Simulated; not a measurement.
All numbers below come from DFT PBE, scalar-relativistic, plane waves, PAW. Settings: cutoff 420 eV, Γ-centred meshes spaced at most about 0.3 Å⁻¹, and about 0.25 Å⁻¹ or finer for metals (2π included), Gaussian smearing. No spin polarisation.

Temperature and zero-point effects are left out.

Compare these two cells of Mg3SeS2, each relaxed at this level.

A.

Space group P6/mmm (No. 191). a = 6.262 Å, b = 6.262 Å, c = 3.576 Å, α = 90.00°, β = 90.00°, γ = 120.00°
```
atom  site  symmetry       x       y       z
  Mg    3g       mmm  0.5000  0.0000  0.5000
  Se    1b     6/mmm  0.0000  0.0000  0.5000
   S    2c      -6m2  0.3333  0.6667  0.0000
```

B.

Space group P-3m1 (No. 164). a = 3.764 Å, b = 3.764 Å, c = 9.224 Å, α = 90.00°, β = 90.00°, γ = 120.00°
```
atom  site  symmetry       x       y       z
  Mg    1b      -3m.  0.0000  0.0000  0.5000
  Mg    2d       3m.  0.6667  0.3333  0.1757
  Se    1a      -3m.  0.0000  0.0000  0.0000
   S    2d       3m.  0.3333  0.6667  0.3378
```

Question: Which would you expect to be lower, and how large is the difference?

Answer: B is lower, by 0.35 eV/atom. A has space group P6/mmm (No. 191), 20.2 Å³/atom and no gap on its mesh; B has Se and S ordered on rock salt sites, space group P-3m1 (No. 164), 18.9 Å³/atom and a gap of 1.97 eV. Counting S or Se atoms around Mg (for each partner element, those within 1.25 times its shortest distance or 1.15 times the sum of covalent radii, where it is the nearest in units of that sum or under 1.3; a plus sign parts groups by distance over the sum of covalent radii), A has Mg 4+2 and B has Mg 6. The denser one is the lower, and pressure would at first widen the difference. In A, Mg has 4 S at 2.54 Å, 4 Mg at 3.13 Å and 2 Se at 3.13 Å; around Se lie 6 Mg at 3.13 Å and 2 Se at 3.58 Å; S is surrounded by 6 Mg at 2.54 Å. In B, Mg on a site of symmetry -3m has 6 S at 2.64 Å; Se is surrounded by 6 Mg at 2.71 Å; S has 6 Mg at 2.64 Å; 1 more site not described. Both come from invented guesses.

Kohn–Sham gaps at this level usually fall short of measured ones. The zero gap of P6/mmm may come from the functional, which often closes small gaps. Cells relaxed within their symmetry can be saddle points.
